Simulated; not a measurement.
All numbers below come from DFT PBE, scalar-relativistic, plane waves, PAW. Settings: cutoff 420 eV, Γ-centred meshes spaced at most about 0.3 Å⁻¹, and about 0.25 Å⁻¹ or finer for metals (2π included), Gaussian smearing. No spin polarisation.

These are static total energies at zero pressure.

Compare these two cells of Sn₂Ge₃, each relaxed at this level.

A. Space group Fmmm (No. 69), orthorhombic, a = 4.406 Å, b = 4.766 Å, c = 21.780 Å. Sn is surrounded by 4 Ge at 3.17–3.30 Å, 4 Sn at 3.25 Å and 4 Sn at 3.46–3.58 Å; Ge on a site of symmetry mm2 is surrounded by 4 Ge at 2.86–3.00 Å, 4 Sn at 3.17–3.30 Å, 4 Ge at 3.25 Å and 1 Ge at 3.65 Å; Ge on a site of symmetry mmm has 8 Ge at 2.86–3.00 Å and 4 Ge at 3.25 Å.

B. Space group P6_3/mmc (No. 194), hexagonal, a = 4.006 Å, c = 17.778 Å. Around Sn lie 3 Ge at 2.90 Å, 3 Ge at 3.11 Å, 1 Ge at 3.33 Å and 1 Sn at 3.48 Å; around Ge on a site of symmetry 3m lie 3 Ge at 2.63 Å, 3 Sn at 3.11 Å and 1 Sn at 3.33 Å; Ge on a site of symmetry -6m2 is surrounded by 6 Sn at 2.90 Å.

Question: Which would you expect to be lower, and how large is the difference?

Answer: B is lower, by 24 meV/atom. A has Sn and Ge ordered on fcc sites, space group Fmmm (No. 69), 22.9 Å³/atom and no gap on its mesh; B has space group P6_3/mmc (No. 194), 24.7 Å³/atom and no gap. Counting Ge atoms around Sn (those within 1.25 times the shortest such distance or 1.15 times the sum of covalent radii; the shortest distance is added where it is long for a bond), A has Sn 4 from 3.2 Å and B has Sn 7. The lower one is the more open, so pressure narrows the difference. Even the lower one lies +0.21 eV/atom against the reference forms of the elements (uncorrected), so neither is stable at this level. Both come from invented guesses. The lowest form computed isn't among them: it has the tetradymite type, space group R-3m (No. 166), 23.7 Å³/atom and lies 46 meV/atom below the best shown.

For metals, differences of a few meV/atom aren't resolved. Cells relaxed within their symmetry can be saddle points. Some types were kept out of the candidates beforehand, so the set may lack a known form.
